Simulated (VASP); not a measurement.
A run of VASP 6.6.1 is set up as follows.

The input INCAR:

```
PREC = Accurate
ENCUT = 450
EDIFF = 1E-6
ISMEAR = -1
SIGMA = 0.05
LREAL = False
LASPH = True
NELM = 80
ALGO = Normal
ISIF = 2
LWAVE = False
LCHARG = False
GGA = CA
ICORELEVEL = 1
```

File KPOINTS:

```
Automatic mesh
0
Gamma
  6 6 1
```

POSCAR

```
Sr3Ti4O11                               
1.0
    3.9050000000      0.0000000000      0.0000000000
    0.0000000000      3.9050000000      0.0000000000
    0.0000000000      0.0000000000     23.7150000000
  Ti              O               Sr            
     4    11     3
Direct
     0.5000000000000000    0.5000000000000000    0.2617009494906325
     0.5000000000000000    0.5000000000000000    0.4198789924667427
     0.5000000000000000    0.5000000000000000    0.5801210075332575
     0.5000000000000000    0.5000000000000000    0.7382990505093676
     0.5000000000000000    0.0000000000000000    0.2589363369812808
     0.0000000000000000    0.5000000000000000    0.2589363369812808
     0.5000000000000000    0.5000000000000000    0.3380539454615977
     0.5000000000000000    0.0000000000000000    0.4193449962852733
     0.0000000000000000    0.5000000000000000    0.4193449962852733
     0.5000000000000000    0.5000000000000000    0.5000000000000000
     0.5000000000000000    0.0000000000000000    0.5806550037147264
     0.0000000000000000    0.5000000000000000    0.5806550037147264
     0.5000000000000000    0.5000000000000000    0.6619460545384024
     0.5000000000000000    0.0000000000000000    0.7410636630187194
     1.0000000000000000    0.5000000000000000    0.7410636630187194
     0.0000000000000000    0.0000000000000000    0.3327566694649482
     0.0000000000000000    0.0000000000000000    0.5000000000000000
     0.0000000000000000    0.0000000000000000    0.6672433305350516
```

Potentials or basis: VASP PAW LDA potentials, release 64 (Ti_sv, O, Sr_sv).

Run with:

```bash
$ cat potpaw_LDA.64/Ti_sv/POTCAR potpaw_LDA.64/O/POTCAR potpaw_LDA.64/Sr_sv/POTCAR > POTCAR
$ mpirun -np 1 vasp_std > vasp.out
```

Q: Predict the largest force.

A: 0.004 eV/Å.

Q: What does it give for the band gap on the k mesh?

A: 1.08 eV, indirect (least direct gap 1.78 eV).

Core levels (eV, on the scale of the bands):
| atom | levels |
| --- | --- |
| 1 Ti | 1s -4838.7, 2s -529.1, 2p -438.1 |
| 2 Ti | 1s -4838.8, 2s -529.4, 2p -438.3 |
| 3 Ti | 1s -4838.8, 2s -529.4, 2p -438.3 |
| 4 Ti | 1s -4838.7, 2s -529.1, 2p -438.1 |
| 5 O | 1s -499.7 |
| 6 O | 1s -499.7 |

Run time: the VASP run behind this (18 atoms in its input) needed 5.7 min of wall time on one MPI rank of Intel Xeon Platinum 8559C (Emerald Rapids). The host was shared with other jobs.
